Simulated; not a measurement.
Method: DFT PBE, scalar-relativistic, plane waves, PAW. Cutoff 420 eV, Γ-centred meshes of about 0.25 Å⁻¹ or finer for metals and 0.3 Å⁻¹ for insulators (2π included), Gaussian smearing. No spin polarisation.

Relaxed structures of GaBiSe4, with energies over the first row. Coordination counts Se atoms around Bi and Ga (those within 1.25 times the shortest such distance or 1.15 times the sum of covalent radii; a plus sign parts nearer from farther groups).

```csv
#,form,sites,V (Å³/atom),coordination,ΔE (meV/atom)
1,P2/c,"Ga 2f; Bi 2e; Se 4g, 4g",33.6,"Ga 4, Bi 2+4",0
2,P2/m,"Ga 1h; Bi 1a; Se 2n, 2m",27.6,"Ga 4+2, Bi 6",67
3,I-4,Ga 2a; Bi 2d; Se 8g,31.7,"Ga 4, Bi 4",110
```

A further structure, relaxed alike:

```cif
data_structure
_symmetry_space_group_name_H-M 'P 1'
_symmetry_Int_Tables_number 1
_cell_length_a 5.6230
_cell_length_b 4.2189
_cell_length_c 7.3823
_cell_angle_alpha 90.000
_cell_angle_beta 107.213
_cell_angle_gamma 90.000
_cell_volume 167.29
loop_
_atom_site_label
_atom_site_type_symbol
_atom_site_fract_x
_atom_site_fract_y
_atom_site_fract_z
_atom_site_occupancy
Ga1 Ga 0.00000 0.00000 0.00000 1
Bi1 Bi 0.00000 0.50000 0.50000 1
Se1 Se 0.27951 0.50000 0.92204 1
Se2 Se 0.72049 0.50000 0.07796 1
Se3 Se 0.75446 0.00000 0.66371 1
Se4 Se 0.24554 0.00000 0.33629 1
```

Question: Place it among the others.

Answer: It falls between rows 1 and 2, 24 meV/atom above row 1, with space group P2/m (No. 10) and 27.9 Å³/atom. Counting Se atoms around Bi and Ga, this cell has Ga 2+4, Bi 6 and row 1 has Ga 4, Bi 2+4. This cell and row 1 both hold Se–Se pairs. Ga has 2 Se at 2.46 Å and 4 Se at 2.79 Å; around Bi lie 6 Se at 2.97–3.05 Å; Se on its first site is surrounded by 1 Se at 2.41 Å, 2 Ga at 2.79 Å and 1 Bi at 3.05 Å; around Se on its second site lie 1 Ga at 2.46 Å and 2 Bi at 2.97 Å.

For metals, differences of a few meV/atom aren't resolved. No dispersion correction is applied, so the spacing and binding between layers, chains or molecules are poorly described (P2/c), and this can change margins and order among such cells. Spin–orbit coupling, which can matter for Bi, is left out. With atoms moved at random, row 1 came back. Row 2, row 3 and the further cell had no clear such test and can be saddle points.

Cost: 4 of the runs behind this (PBE cell relaxation; inputs of 6 to 12 atoms) needed 2 to 16 min of wall time each, on 1 to 4 threads of Intel Xeon at 2.7 GHz. Launch command of the longest: `dft run input.yaml --threads 1 --pin off --max-ram 2560MiB --backend cpu --events-out ev --progress --plain --runs-dir out`. The hosts were shared with other jobs. The program was a development build.
